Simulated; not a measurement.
Level of theory: DFT PBE, scalar-relativistic, plane waves, PAW. All cells share a 420 eV cutoff and Γ-centred k meshes spaced at most about 0.3 Å⁻¹ (about 0.25 or finer for metals, 2π included). No spin polarisation.

All energies are static (0 K, no zero-point motion).

Two forms of AlRu were relaxed alike.

A.

```cif
data_structure
_symmetry_space_group_name_H-M 'Fd-3m:1'
_symmetry_Int_Tables_number 227
_cell_length_a 6.0977
_cell_length_b 6.0977
_cell_length_c 6.0977
_cell_angle_alpha 90.000
_cell_angle_beta 90.000
_cell_angle_gamma 90.000
_cell_volume 226.73
loop_
_atom_site_label
_atom_site_type_symbol
_atom_site_symmetry_multiplicity
_atom_site_Wyckoff_symbol
_atom_site_fract_x
_atom_site_fract_y
_atom_site_fract_z
_atom_site_occupancy
Al1 Al 8 b 0.00000 0.00000 0.50000 1
Ru1 Ru 8 a 0.25000 0.25000 0.25000 1
```

B.

```cif
data_structure
_symmetry_space_group_name_H-M 'Pm-3m'
_symmetry_Int_Tables_number 221
_cell_length_a 3.0034
_cell_length_b 3.0034
_cell_length_c 3.0034
_cell_angle_alpha 90.000
_cell_angle_beta 90.000
_cell_angle_gamma 90.000
_cell_volume 27.09
loop_
_atom_site_label
_atom_site_type_symbol
_atom_site_symmetry_multiplicity
_atom_site_Wyckoff_symbol
_atom_site_fract_x
_atom_site_fract_y
_atom_site_fract_z
_atom_site_occupancy
Al1 Al 1 a 0.00000 0.00000 0.00000 1
Ru1 Ru 1 b 0.50000 0.50000 0.50000 1
```

Task: Which is lower in energy, and by how much?

Result: B is lower, by 0.48 eV/atom. A has the NaTl (B32) type, space group Fd-3m (No. 227), 14.2 Å³/atom and no gap on its mesh; B has the caesium chloride type, space group Pm-3m (No. 221), 13.5 Å³/atom and no gap. Counting all near atoms (those within 1.25 times the shortest distance at each site; a plus sign parts nearer from farther groups), A and B both have Al 8+6, Ru 8+6. The denser one is the lower, and pressure would at first widen the difference. Origin: A, invented; B, reached from a cell as deposited in COD, among other starts. Shaken at random and relaxed again, B came back. Checks on B: no imaginary mode at Γ (other wave vectors untested).

Cells without such a test can be saddle points.

The identical neighbour counts hide the real difference between the two forms. Both place the atoms on a body-centred cubic lattice and differ only in how Al and Ru are ordered on it. In B all eight nearest neighbours are of the other element, whereas in A four are like and four unlike, with the remaining unlike contacts pushed out to the second shell. The preference for B by 0.48 eV/atom is therefore a chemical ordering energy, and it agrees with the caesium chloride structure known for this compound.

The likely cause is strong hybridisation between Ru d and Al s and p states, which is most effective across the short unlike contacts; the smaller volume of B fits this picture. The NaTl arrangement pays off mainly when an electropositive metal donates electrons to a tetrahedral, covalently bonded partner network, a role for which neither Al nor Ru is well suited here. The energy difference ranks these two orderings but doesn't establish stability against separation into the elements or other Al–Ru compounds.
